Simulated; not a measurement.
All numbers below come from DFT PBE, scalar-relativistic, plane waves, PAW. All cells share a 420 eV cutoff and Γ-centred k meshes spaced about 0.3 Å⁻¹ or finer (0.25 for metals, 2π included). No spin polarisation.

All energies are static (0 K, no zero-point motion).

Two relaxed structures of CuRh5:

A. Space group P-6m2 (No. 187), hexagonal, a = 2.710 Å, c = 13.055 Å. Around Cu lie 6 Rh at 2.65 Å and 6 Cu at 2.71 Å; Rh on a site of symmetry 3m is surrounded by 12 Rh at 2.69–2.71 Å; around Rh on a site of symmetry -6m2 lie 12 Rh at 2.70–2.71 Å; Rh on a second site of symmetry 3m has 3 Cu at 2.65 Å and 9 Rh at 2.69–2.71 Å.

B. Space group P-3m1 (No. 164), trigonal, a = 2.701 Å, c = 13.095 Å. Cu is surrounded by 6 Rh at 2.65 Å and 6 Cu at 2.70 Å; Rh on a site of symmetry 3m has 3 Cu at 2.65 Å and 9 Rh at 2.69–2.70 Å; around Rh on a second site of symmetry 3m lie 12 Rh at 2.69–2.71 Å; around Rh on a site of symmetry -3m lie 12 Rh at 2.70–2.71 Å.

Question: Which would you expect to be lower, and how large is the difference?

Answer: B is lower, by 34 meV/atom. A has Cu and Rh ordered on hcp sites, space group P-6m2 (No. 187), 13.8 Å³/atom and no gap on its mesh; B has Cu and Rh ordered on fcc sites, space group P-3m1 (No. 164), 13.8 Å³/atom and no gap. Both come from trial cells of a structure search.

Trial moments fell under 0.15 μB along the way in P-6m2 and P-3m1; another start might hold them. Cells relaxed within their symmetry can be saddle points.

Wall-clock times with 6 atoms in the input, where recorded: PBE single point (2 runs), 55 to 77 s each; PBE cell relaxation (2 runs), 3.5 to 4.4 min each. They ran on one thread of Intel Xeon at 2.5 GHz (Skylake/Cascade Lake). The times give a sense of scale, and aren't a controlled comparison. The hosts were shared, so the times are rough. The program was a development build.
